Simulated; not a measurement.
SiS2 as a 1T monolayer was relaxed with 5 functionals in a plane-wave code, cell and atoms free, the symmetry of the start kept (meshes: PBE 12×12×1, r2SCAN 12×12×1, PBEsol 12×12×1, LDA 12×12×1, HSE06 6×6×1). No spin polarisation. The prototype was imposed, so other structures may be more stable.

The HSE06 result:
```cif
data_structure
_symmetry_space_group_name_H-M 'P 1'
_symmetry_Int_Tables_number 1
_cell_length_a 3.2767
_cell_length_b 3.2767
_cell_length_c 28.9831
_cell_angle_alpha 90.000
_cell_angle_beta 90.000
_cell_angle_gamma 120.000
_cell_volume 269.49
loop_
_atom_site_label
_atom_site_type_symbol
_atom_site_fract_x
_atom_site_fract_y
_atom_site_fract_z
_atom_site_occupancy
Si1 Si 0.00000 0.00000 0.31053 1
S1 S 0.33333 0.66667 0.35545 1
S2 S 0.66667 0.33333 0.26560 1
```
Two periodic directions, a and b.

In-plane lattice: a = 3.277 Å, b = 3.277 Å, γ = 120.0°; thickness between the outer nuclei 2.60 Å. Si has 6 S at 2.30 Å; S has 3 Si at 2.30 Å.

Question: How does the cell change with r2SCAN?

Answer: a = 3.288 Å; the area differs by +0.7 % from HSE06's. Si has 6 S at 2.31 Å; S has 3 Si at 2.31 Å.

Question: How does the cell change with PBE?

Answer: a = 3.300 Å; the area differs by +1.4 % from HSE06's. Si has 6 S at 2.32 Å; S has 3 Si at 2.32 Å.

Question: Held at the r2SCAN cell, what mean stress do LDA and PBE find, and does its sign point to their own minimum?

Answer: Yes. LDA -2.06 N/m, and its relaxed area is -2.7 % from r2SCAN's; PBE +0.85 N/m, and its relaxed area is +0.7 % from r2SCAN's. Compression counts positive, so a positive stress asks for a larger cell.

Cost: 7 timed runs behind this (inputs of 3 atoms) needed 2.2 to 36 s of wall time each (median 4.6 s), on 2 threads of AMD EPYC 7R13 (Zen 3), plus one NVIDIA H100 GPU for 5 of the runs. Of these: LDA single point, 2.2 s on 2 threads; HSE06 relaxation, 36 s on one NVIDIA H100 GPU, with 2 threads. The times give a sense of scale, and aren't a controlled comparison. The hosts were shared, and the program was a development build.
